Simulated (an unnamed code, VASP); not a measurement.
**GaAs: VASP beside the unnamed code**

Contents of INCAR:

```
SYSTEM = GaAs
PREC = Accurate
ENCUT = 600
EDIFF = 1E-6
ISMEAR = -1
SIGMA = 0.05
LREAL = .FALSE.
LASPH = .TRUE.
NELM = 100
ALGO = Normal
ISIF = 3
LWAVE = .FALSE.
LCHARG = .FALSE.
GGA = PE
IBRION = 2
NSW = 100
EDIFFG = -0.005
```

The input KPOINTS:

```
Automatic mesh
0
G
  13 13 11
  0 0 0
```

POSCAR

```
GaAs
1.0
    3.3138433904      0.0000000000      0.0000000000
   -1.6569216952      2.8698725602      0.0000000000
    0.0000000000      0.0000000000      3.2475665225
Ga As
1 1
Direct
    0.0000000000      0.0000000000      0.0000000000
    0.3333333333      0.6666666667      0.5000000000
```

Input for the unnamed code:

```yaml
crystal:
  lattice:
    - [3.3138433904, 0.0, 0.0]
    - [-1.6569216952, 2.8698725602, 0.0]
    - [0.0, 0.0, 3.2475665225]
  atoms:
    - { symbol: Ga, position: [0.0, 0.0, 0.0] }
    - { symbol: As, position: [0.3333333333, 0.6666666667, 0.5] }
kpoints:
  mp_grid: { grid: [13, 13, 11] }
scf:
  occupations: { method: fermi_dirac, width: 0.05 }
hamiltonian:
  xc: pbe
  pseudopotentials: { kind: paw }
output:
  forces: true
  stress: true
relax:
  f_tol: 0.005
  max_steps: 80
  cell: {}
```

Alike in both runs: task relaxation of cell and atoms; functional PBE; k mesh 13 × 13 × 11; occupations fermi-dirac, width 0.05 eV; no spin polarisation.

|  | VASP | unnamed code |
| --- | --- | --- |
| version | VASP 6.6.1 | unnamed code |
| potentials or method | VASP PAW PBE potentials, release 64 (Ga_d, As) | PAW with the unnamed code's default frozen-core files, scalar-relativistic |
| plane-wave cutoff (eV) | 600 | 420 |
| valence electrons in the cell | 18 | 28 |

The unnamed code gave:

```
relaxed volume (Å³/atom)                                     : 20.69
relaxed cell length with the largest relative difference (Å) : 3.240
energy change over the relaxation (meV/atom)                 : -365
```

Question: What did VASP give for the same quantities?

Answer: Relaxed volume (Å³/atom): 20.73; relaxed cell length with the largest relative difference (Å): 3.243; energy change over the relaxation (meV/atom): -373.

The two sets of potentials don't hold the same shells in valence.

Caveats: the volume moved by over 15 %.

Run times:

|  | VASP | unnamed code |
| --- | --- | --- |
| wall time | not given | 25 s |
| run on | 1 core | 1 thread |
| processor | Intel Xeon Platinum 8488C (Sapphire Rapids) | AMD EPYC 9R45 (Zen 5) |
| launch command | `mpirun -np 1 vasp_std > vasp.out` | `dft run input.yaml --threads 1 --pin off --max-ram 2048MiB --backend cpu --events-out ev --progress --plain --runs-dir out` |

Each run was timed once on a host shared with other jobs, which can slow it. The unnamed code's time covers its whole relaxation, of 11 steps. The unnamed code was a development build. These times show the scale of the cost.
